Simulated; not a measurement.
# LaSb (rocksalt): zero-pressure volume and bulk modulus with PBEsol + D3(BJ)

One table from this session's results is given with a row withheld; the runs are named, their logs left out.

Computed with an electronic-structure code (DFT PBEsol + D3(BJ), scalar-relativistic, plane waves, PAW, unless a step's input says otherwise).

### The structure to begin with

Symmetry: Fm-3m, No. 225, cubic system. The conventional cell has a = 6.490 Å, b = 6.490 Å, c = 6.490 Å, α = 90.00°, β = 90.00°, γ = 90.00°. Around La (site symmetry m-3m) lie 6 Sb at 3.24 Å. Sb (site symmetry m-3m) is surrounded by 6 La at 3.24 Å.

As a file:

```cif
data_structure
_symmetry_space_group_name_H-M 'P 1'
_symmetry_Int_Tables_number 1
_cell_length_a 4.5891
_cell_length_b 4.5891
_cell_length_c 4.5891
_cell_angle_alpha 60.000
_cell_angle_beta 60.000
_cell_angle_gamma 60.000
_cell_volume 68.34
loop_
_atom_site_label
_atom_site_type_symbol
_atom_site_fract_x
_atom_site_fract_y
_atom_site_fract_z
_atom_site_occupancy
La1 La 0.50000 0.50000 0.50000 1
Sb1 Sb 0.00000 0.00000 0.00000 1
```

An earlier run on this cell at PBE gave 1.60 GPa at 34.170 Å³/atom (6×6×6 mesh), no gap.

Set-up of the first run:

The input, input.yaml:

```yaml
crystal:
  lattice:
    - [0.0, 3.2449990147, 3.2449990147]
    - [3.2449990147, 0.0, 3.2449990147]
    - [3.2449990147, 3.2449990147, 0.0]
  atoms:
    - { symbol: La, position: [0.5, 0.5, 0.5] }
    - { symbol: Sb, position: [0.0, 0.0, 0.0] }
basis:
  ecutwfc: 420
  ecutrho_ratio: 4
kpoints:
  mp_grid: { grid: [6, 6, 6] }
hamiltonian:
  xc: pbesol
  dispersion: d3bj
scf:
  occupations: { method: gaussian, width: 0.05 }
output:
  forces: true
  stress: true
  eigenvalues: true
```

The run is started by

```bash
dft run input.yaml --threads 4 --pin off --max-ram 6144MiB --backend cpu --events-out ev --progress --plain --runs-dir out
```

Steps of the session up to this table: At the given cell; Stepping to 33.457 Å³/atom; Stepping to 32.317 Å³/atom; Volume × 0.98 of the new zero; Volume × 1.02 of the new zero; Volume × 0.96 of the new zero; Volume × 1.04 of the new zero.

One of the session's tables, all rows but one given; the rest of the session is left out.

It belongs to the step «Energy and pressure against volume». 

```
volume (Å³/atom)  energy (meV/atom)  pressure (GPa)
          31.024               9.77            2.49
          31.670               2.40            1.17
          32.317               0.00           -0.06
          32.963                  ?               ?
          33.609               9.37           -2.28
```

**Question.** Estimate the row for volume (Å³/atom) = 32.963.

Worked estimate for «energy (meV/atom)». A straight line through the neighbours (32.317, 0.00) and (33.609, 9.37) gives 0.00 + (9.37 − 0.00) × (32.963 − 32.317) / (33.609 − 32.317) = 4.68; a parabola fitted to 3 rows on both sides gives 2.33.

**Answer.** energy (meV/atom): 2.41; pressure (GPa): -1.21. In «energy (meV/atom)» the line misses by +2.27 and the parabola by -0.08.

Run times: 8 of the runs behind this (inputs of 2 atoms) took 0.54 to 2 s of wall time each (median 0.61 s), on 4 threads of Intel Xeon Platinum 8488C (Sapphire Rapids). For example: PBE single point, 2 s. The hosts were shared with other jobs. The program was a development build.
